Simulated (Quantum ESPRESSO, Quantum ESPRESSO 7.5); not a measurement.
**graphene, 1 layer: a series in biaxial strain**

Aim: how the results for graphene, 1 layer change with biaxial strain.

Main program and level: Quantum ESPRESSO 7.5; plane-wave DFT, PBE, GBRV ultrasoft pseudopotentials.

**1. Set-up**

The cell holds 2 atoms: 2 C. Cell: a = 2.467 Å, b = 2.467 Å, c = 15.000 Å, α = 90.0°, β = 90.0°, γ = 120.0°. It derives from C. Vacuum lies along c.

Set-up: Cell and atoms are first relaxed; each strained cell is then held and the atoms relax in it. A periodic run with 15 Å of vacuum in the starting cell gives the vacuum levels, and bands follow along a path.

Members -2, -1, 0, 1 and 2 took the same steps and show in the table alone.

**2. Variable-cell relaxation of the reference**

What the set-up leaves free in this member is relaxed.

Input file ref.relax.in:

```
&control
  prefix = 'ref.relax'
  outdir = './out'
  pseudo_dir = './pseudo'
  nstep = 80
  forc_conv_thr = 0.0004
  calculation = 'vc-relax'
  etot_conv_thr = 1e-06
/
&system
  ibrav = 0
  nat = 2
  ntyp = 1
  ecutwfc = 50
  ecutrho = 250
  occupations = 'smearing'
  smearing = 'fd'
  degauss = 0.004
/
&electrons
  conv_thr = 1e-09
  mixing_beta = 0.4
  electron_maxstep = 120
  mixing_mode = 'plain'
/
&ions
/
&cell
  cell_dofree = '2Dxy'
  press_conv_thr = 0.3
/
ATOMIC_SPECIES
  C   12.0110  c_pbe_v1.2.uspp.F.UPF
CELL_PARAMETERS angstrom
  2.46700000000000 0.00000000000000 0.00000000000000
  -1.23350000000000 2.13648467113621 0.00000000000000
  0.00000000000000 0.00000000000000 15.00000000000000
ATOMIC_POSITIONS crystal
  C   0.666666666700 0.333333333300 0.500000000000
  C   0.333333333300 0.666666666700 0.500000000000
K_POINTS automatic
  12 12 1 0 0 0
```

Started as:

```
OMP_NUM_THREADS=1 mpirun -n 2 pw.x -nk 2 -in ref.relax.in > ref.relax.out
```

Log:

```text
Program PWSCF v.7.5 starts
[citation notice left out]

     Parallel version (MPI & OpenMP), running on       2 processor cores
     Number of MPI processes:                 2
     Threads/MPI process:                     1

     MPI processes distributed on     1 nodes
[...]
Current dimensions of program PWSCF are:
     Max number of different atomic species (ntypx) = 10
     Max number of k-points (npk) =  40000
     Max angular momentum in pseudopotentials (lmaxx) =  4
     Message from routine setup:
     using ibrav=0 with symmetry is DISCOURAGED, use correct ibrav instead

     K-points division:     npool     =       2
     Subspace diagonalization in iterative solution of the eigenvalue problem:
     a serial algorithm will be used

     G-vector sticks info
     --------------------
     sticks:   dense  smooth     PW     G-vecs:    dense   smooth      PW
     Sum         379     301     91                35621    25579    4517

     Using Slab Decomposition

     bravais-lattice index     =            0
     lattice parameter (alat)  =       4.6620  a.u.
     unit-cell volume          =     533.5275 (a.u.)^3
     number of atoms/cell      =            2
     number of atomic types    =            1
     number of electrons       =         8.00
     number of Kohn-Sham states=            8
     kinetic-energy cutoff     =      50.0000  Ry
     charge density cutoff     =     250.0000  Ry
     scf convergence threshold =      1.0E-09
     mixing beta               =       0.4000
     number of iterations used =            8  plain     mixing
     energy convergence thresh.=      1.0E-06
     force convergence thresh. =      4.0E-04
     press convergence thresh. =      3.0E-01
     Exchange-correlation= SLA  PW   PBE  PBE
                           (   1   4   3   4   0   0   0)
     nstep                     =           80

     celldm(1)=   4.661954  celldm(2)=   0.000000  celldm(3)=   0.000000
     celldm(4)=   0.000000  celldm(5)=   0.000000  celldm(6)=   0.000000

     crystal axes: (cart. coord. in units of alat)
               a(1) = (   1.000000   0.000000   0.000000 )
               a(2) = (  -0.500000   0.866025   0.000000 )
               a(3) = (   0.000000   0.000000   6.080259 )

     reciprocal axes: (cart. coord. in units 2 pi/alat)
               b(1) = (  1.000000  0.577350 -0.000000 )
               b(2) = (  0.000000  1.154701  0.000000 )
               b(3) = (  0.000000 -0.000000  0.164467 )

     PseudoPot. # 1 for C  read from file:
     ./pseudo/c_pbe_v1.2.uspp.F.UPF
     Pseudo is Ultrasoft + core correction, Zval =  4.0
     Generated by new atomic code, or converted to UPF format
     Using radial grid of  721 points,  4 beta functions with:
                l(1) =   0
                l(2) =   0
                l(3) =   1
                l(4) =   1
     Q(r) pseudized with  8 coefficients,  rinner =    1.100   1.100   1.100

     atomic species   valence    mass     pseudopotential
     C                 4.00    12.01100     C ( 1.00)

     24 Sym. Ops., with inversion, found

   Cartesian axes

     site n.     atom                  positions (alat units)
         1        C      tau(   1) = (   0.5000000   0.2886751   3.0401297  )
         2        C      tau(   2) = (  -0.0000000   0.5773503   3.0401297  )

     number of k points=    19  Fermi-Dirac smearing, width (Ry)=  0.0040
                       cart. coord. in units 2pi/alat
        k(    1) = (   0.0000000   0.0000000   0.0000000), wk =   0.0138889
        k(    2) = (   0.0000000   0.0962250   0.0000000), wk =   0.0833333
        k(    3) = (   0.0000000   0.1924501   0.0000000), wk =   0.0833333
        k(    4) = (   0.0000000   0.2886751   0.0000000), wk =   0.0833333
        k(    5) = (   0.0000000   0.3849002   0.0000000), wk =   0.0833333
        k(    6) = (   0.0000000   0.4811252   0.0000000), wk =   0.0833333
        k(    7) = (   0.0000000  -0.5773503   0.0000000), wk =   0.0416667
        k(    8) = (   0.0833333   0.1443376   0.0000000), wk =   0.0833333
        k(    9) = (   0.0833333   0.2405626   0.0000000), wk =   0.1666667
        k(   10) = (   0.0833333   0.3367877   0.0000000), wk =   0.1666667
[...]
k(   19) = (   0.3333333   0.5773503   0.0000000), wk =   0.0277778

     Dense  grid:    35621 G-vectors     FFT dimensions: (  24,  24, 144)

     Smooth grid:    25579 G-vectors     FFT dimensions: (  24,  24, 128)

     Estimated max dynamical RAM per process >      39.93 MB

     Estimated total dynamical RAM >      71.17 MB

     Initial potential from superposition of free atoms

     starting charge       7.9999, renormalised to       8.0000

     negative rho (up, down):  1.309E-04 0.000E+00
     Starting wfcs are    8 randomized atomic wfcs

     total cpu time spent up to now is        1.6 secs

     per-process dynamical memory:    25.9 Mb

     Self-consistent Calculation

     iteration #  1     ecut=    50.00 Ry     beta= 0.40
     Davidson diagonalization with overlap
     ethr =  1.00E-02,  avg # of iterations =  5.5

     negative rho (up, down):  7.093E-05 0.000E+00

     total cpu time spent up to now is        2.0 secs

     total energy              =     -22.98785534 Ry
     estimated scf accuracy    <       0.19486180 Ry

     iteration #  2     ecut=    50.00 Ry     beta= 0.40
[...]
negative rho (up, down):  8.412E-05 0.000E+00

[...]
total energy              =     -22.97466693 Ry
     estimated scf accuracy    <       0.03928052 Ry

     iteration #  3     ecut=    50.00 Ry     beta= 0.40
[...]
negative rho (up, down):  7.821E-05 0.000E+00

[...]
total energy              =     -22.98122279 Ry
     estimated scf accuracy    <       0.00092372 Ry

     iteration #  4     ecut=    50.00 Ry     beta= 0.40
[...]
negative rho (up, down):  4.947E-05 0.000E+00

[...]
total energy              =     -22.98121778 Ry
     estimated scf accuracy    <       0.00051590 Ry

     iteration #  5     ecut=    50.00 Ry     beta= 0.40
[...]
negative rho (up, down):  3.001E-05 0.000E+00

[...]
total energy              =     -22.98129039 Ry
     estimated scf accuracy    <       0.00000206 Ry

     iteration #  6     ecut=    50.00 Ry     beta= 0.40
[...]
negative rho (up, down):  1.851E-05 0.000E+00

[...]
total energy              =     -22.98129189 Ry
[...]
End of BFGS Geometry Optimization

     Final enthalpy           =     -22.9812926971 Ry

     File ./out/ref.relax.bfgs deleted, as requested
Begin final coordinates
     new unit-cell volume =    533.25852 a.u.^3 (    79.02076 Ang^3 )
     density =      0.50480 g/cm^3

CELL_PARAMETERS (angstrom)
   2.466378096  -0.000000000   0.000000000
  -1.233189048   2.135946086   0.000000000
   0.000000000   0.000000000  15.000000000

ATOMIC_POSITIONS (crystal)
C                0.6666666667        0.3333333333        0.5000000000
C                0.3333333333        0.6666666667        0.5000000000
End final coordinates

[...]
Final scf calculation at the relaxed structure.
     The G-vectors are recalculated for the final unit cell
     Results may differ from those at the preceding step.

     G-vector sticks info
     --------------------
     sticks:   dense  smooth     PW     G-vecs:    dense   smooth      PW
     Sum         379     301     91                35597    25555    4517

     Using Slab Decomposition

     bravais-lattice index     =            0
     lattice parameter (alat)  =       4.6620  a.u.
     unit-cell volume          =     533.2585 (a.u.)^3
     number of atoms/cell      =            2
     number of atomic types    =            1
     number of electrons       =         8.00
     number of Kohn-Sham states=            8
     kinetic-energy cutoff     =      50.0000  Ry
     charge density cutoff     =     250.0000  Ry
     scf convergence threshold =      1.0E-11
     mixing beta               =       0.4000
     number of iterations used =            8  plain     mixing
     press convergence thresh. =      3.0E-01
     Exchange-correlation= SLA  PW   PBE  PBE
                           (   1   4   3   4   0   0   0)

     celldm(1)=   4.661954  celldm(2)=   0.000000  celldm(3)=   0.000000
     celldm(4)=   0.000000  celldm(5)=   0.000000  celldm(6)=   0.000000

     crystal axes: (cart. coord. in units of alat)
               a(1) = (   0.999748  -0.000000   0.000000 )
               a(2) = (  -0.499874   0.865807   0.000000 )
               a(3) = (   0.000000   0.000000   6.080259 )

     reciprocal axes: (cart. coord. in units 2 pi/alat)
               b(1) = (  1.000252  0.577496 -0.000000 )
               b(2) = (  0.000000  1.154992 -0.000000 )
               b(3) = ( -0.000000 -0.000000  0.164467 )

     PseudoPot. # 1 for C  read from file:
     ./pseudo/c_pbe_v1.2.uspp.F.UPF
     Pseudo is Ultrasoft + core correction, Zval =  4.0
     Generated by new atomic code, or converted to UPF format
     Using radial grid of  721 points,  4 beta functions with:
                l(1) =   0
                l(2) =   0
                l(3) =   1
                l(4) =   1
     Q(r) pseudized with  8 coefficients,  rinner =    1.100   1.100   1.100

     atomic species   valence    mass     pseudopotential
     C                 4.00    12.01100     C ( 1.00)

     24 Sym. Ops., with inversion, found

   Cartesian axes

     site n.     atom                  positions (alat units)
         1        C      tau(   1) = (   0.4998740   0.2886024   3.0401297  )
         2        C      tau(   2) = (  -0.0000000   0.5772047   3.0401297  )

     number of k points=    19  Fermi-Dirac smearing, width (Ry)=  0.0040
                       cart. coord. in units 2pi/alat
        k(    1) = (   0.0000000   0.0000000   0.0000000), wk =   0.0138889
        k(    2) = (   0.0000000   0.0962493   0.0000000), wk =   0.0833333
        k(    3) = (   0.0000000   0.1924986   0.0000000), wk =   0.0833333
        k(    4) = (   0.0000000   0.2887479   0.0000000), wk =   0.0833333
        k(    5) = (   0.0000000   0.3849972   0.0000000), wk =   0.0833333
        k(    6) = (   0.0000000   0.4812465   0.0000000), wk =   0.0833333
        k(    7) = (  -0.0000000  -0.5774958   0.0000000), wk =   0.0416667
        k(    8) = (   0.0833543   0.1443740   0.0000000), wk =   0.0833333
        k(    9) = (   0.0833543   0.2406233   0.0000000), wk =   0.1666667
        k(   10) = (   0.0833543   0.3368726   0.0000000), wk =   0.1666667
[...]
k(   19) = (   0.3334174   0.5774958   0.0000000), wk =   0.0277778

     Dense  grid:    35597 G-vectors     FFT dimensions: (  24,  24, 144)

     Smooth grid:    25555 G-vectors     FFT dimensions: (  24,  24, 128)

     Estimated max dynamical RAM per process >      40.18 MB

     Estimated total dynamical RAM >      71.68 MB

     Initial potential from superposition of free atoms

     starting charge       7.9999, renormalised to       8.0000

     negative rho (up, down):  1.304E-04 0.000E+00
     Starting wfcs are    8 randomized atomic wfcs

     total cpu time spent up to now is        7.4 secs

     per-process dynamical memory:    32.2 Mb

     Self-consistent Calculation

     iteration #  1     ecut=    50.00 Ry     beta= 0.40
     Davidson diagonalization with overlap
     ethr =  1.00E-06,  avg # of iterations = 17.6

     negative rho (up, down):  7.215E-05 0.000E+00

     total cpu time spent up to now is        8.3 secs

     total energy              =     -22.98545231 Ry
     estimated scf accuracy    <       0.20202891 Ry

[...]
iteration # 10     ecut=    50.00 Ry     beta= 0.40
[...]
negative rho (up, down):  1.112E-05 0.000E+00

[...]
End of self-consistent calculation

          k = 0.0000 0.0000 0.0000 (  3135 PWs)   bands (ev):

   -21.2261  -9.3433  -4.7783  -4.7783   1.5232   2.4173   2.8631   4.7530

          k = 0.0000 0.0962 0.0000 (  3181 PWs)   bands (ev):

   -21.0624  -9.1477  -5.4279  -5.1166   1.7461   2.6420   3.0898   4.9762

          k = 0.0000 0.1925 0.0000 (  3191 PWs)   bands (ev):

   -20.5729  -8.5659  -7.0630  -5.9084   2.4147   3.3146   3.7701   5.6425

          k = 0.0000 0.2887 0.0000 (  3183 PWs)   bands (ev):

   -19.7636  -9.1579  -7.6173  -6.7874   3.5268   4.4153   4.9028   5.5144

          k = 0.0000 0.3850 0.0000 (  3193 PWs)   bands (ev):

   -18.6464 -11.3577  -7.5200  -6.3520   3.1703   5.0702   5.9869   6.0192

          k = 0.0000 0.4812 0.0000 (  3209 PWs)   bands (ev):

   -17.2527 -13.4545  -7.9923  -4.9331   1.0413   5.7339   7.0803   8.0034

[...]
the Fermi energy is    -1.7329 ev

!    total energy              =     -22.98129230 Ry
     estimated scf accuracy    <          3.6E-13 Ry
     smearing contrib. (-TS)   =      -0.00015403 Ry
     internal energy E=F+TS    =     -22.98113827 Ry

     The total energy is F=E-TS. E is the sum of the following terms:
     one-electron contribution =    -157.16091710 Ry
     hartree contribution      =      79.97884865 Ry
     xc contribution           =      -7.26559756 Ry
     ewald contribution        =      61.46652774 Ry

     convergence has been achieved in  10 iterations

     negative rho (up, down):  1.112E-05 0.000E+00

     Forces acting on atoms (cartesian axes, Ry/au):

     atom    1 type  1   force =     0.00000000    0.00000000    0.00000000
     atom    2 type  1   force =    -0.00000000   -0.00000000    0.00000000

     Total force =     0.000000     Total SCF correction =     0.000000

     Computing stress (Cartesian axis) and pressure

     negative rho (up, down):  1.112E-05 0.000E+00
          total   stress  (Ry/bohr**3)                   (kbar)     P=       -0.05
  -0.00000010  -0.00000000   0.00000000           -0.01       -0.00        0.00
  -0.00000000  -0.00000010  -0.00000000           -0.00       -0.01       -0.00
   0.00000000   0.00000000  -0.00000083            0.00        0.00       -0.12

[...]
=------------------------------------------------------------------------------=
   JOB DONE.
=------------------------------------------------------------------------------=
```

The job ended after 12 s (2 MPI ranks of AMD EPYC 7B13 (Zen 3), shared host; peak memory 0.17 GiB; 23 s of CPU time).

Little changed from the start: no atom moved by 0.005 Å and no cell edge by 0.1 %.

 The last row is no step: it is a fresh SCF in the final cell with a new plane-wave basis, +0 meV from the row before.

Read from the output:

| Item | Value |
| --- | --- |
| free energy | -312.6764 eV |
| energy at zero smearing | -312.6754 eV |
| Fermi energy | -1.733 eV |

[end of part 1 of 4]

[Logs are printed without paths, hosts, clocks, repeated set-up lines and the standing remarks that a program may print on its own settings, such as how far it seeks lower states.]

[Hosts, paths, dates, database ids (printed as entryN), source tags and the programs' standing remarks are cut or masked in the printed files.]

[Maps of the electrostatic potential energy from the unnamed code leave out the sawtooth potential of an applied field or a dipole correction, so their vacuum need not be flat; planar profiles and work functions include it.]
